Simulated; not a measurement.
## Pressure against volume in TmCd

The cell was reached from a generator's guess, though it ends in a space group that the part of the Crystallography Open Database at hand lists for this formula.

Computed with an electronic-structure code, DFT PBE, scalar-relativistic, plane waves, PAW, and for the lanthanide a 4f-in-core norm-conserving potential. Cutoff 690 eV, Γ-centred 12×12×12 mesh (2-atom cell), Gaussian smearing of 0.10 eV, no spin polarisation.

```
Tm Cd
1.0
     3.68438    0.00000    0.00000
     0.00000    3.68438    0.00000
     0.00000    0.00000    3.68438
Tm Cd
1 1
Direct
  0.00000 0.00000 0.00000
  0.50000 0.50000 0.50000
```

The cell was set to several volumes, with shape and atoms relaxed at each where symmetry leaves them free. Pressure is positive in compression, and energies count from the lowest row. No row has a gap on its mesh.

```
row  V (Å³/atom)  P (GPa)  ΔE (meV/atom)
  1       22.006    10.68           89.1
  2       22.757     7.31           47.2
  3       23.507        ?              ?
  4       24.257     2.05            4.7
  5       25.007     0.01            0.0
  6       25.757    -1.72            4.1
  7       26.508    -3.18           15.6
  8       27.508    -4.77           40.5
```

Question: Find B = −V·ΔP/ΔV from rows 4 and 6 and from rows 1 and 2, and from the two its slope B′ and its value B0 at zero pressure.

Answer: Rows 4 and 6 give −(24.257 + 25.757)/2 × (-1.72 − (2.05))/(25.757 − 24.257) = 62.9 GPa at a mean pressure of 0.16 GPa. Rows 1 and 2 give −(22.006 + 22.757)/2 × (7.31 − (10.68))/(22.757 − 22.006) = 100.4 GPa at a mean pressure of 8.99 GPa. So B′ = (100.4 − 62.9)/(8.99 − (0.16)) = 4.25 and B0 = 62.9 − 4.25 × (0.16) = 62.2 GPa. A third-order Birch–Murnaghan fit to all the energies gives B0 = 62.3 GPa and B′ = 4.6.

Question: Estimate the pressure and energy of row 3.

Answer: From row 5, V0 = 25.007 × (1 + (0.01)/62.2) = 25.011 Å³/atom. Murnaghan's form P = (B0/B′)·[(V0/V)^B′ − 1] gives (62.2/4.25) × [(25.011/23.507)^4.25 − 1] = 4.41 GPa; the computed pressure is 4.47 GPa, so the estimate is off by -0.06 GPa. The work of compression from row 4, with the mean of the two pressures, gives ΔE = 4.7 + (4.41 + 2.05)/2 × (24.257 − 23.507)/160.2 × 1000 = 19.8 meV/atom (1 eV/Å³ = 160.2 GPa); the computed value is 19.9 meV/atom.

All volumes keep the k mesh of the relaxed cell. A structure relaxed within its symmetry needn't be a true minimum.

The lanthanide is trivalent by construction, without f bands, f moments or other valences.

Wall-clock times with 2 atoms in the input, where recorded: PBE single point (7 runs), 3.5 to 5.8 s each; PBE cell relaxation (2 runs), 7 to 9.6 s each. They ran on one thread of Intel Xeon 6975P-C (Granite Rapids). Launch command: `dft run input.yaml --threads 1 --pin off --max-ram 2816MiB --backend cpu --events-out ev --progress --plain --runs-dir out`. This isn't a like-for-like benchmark. The hosts were shared, so the times are rough. The program was a development build.
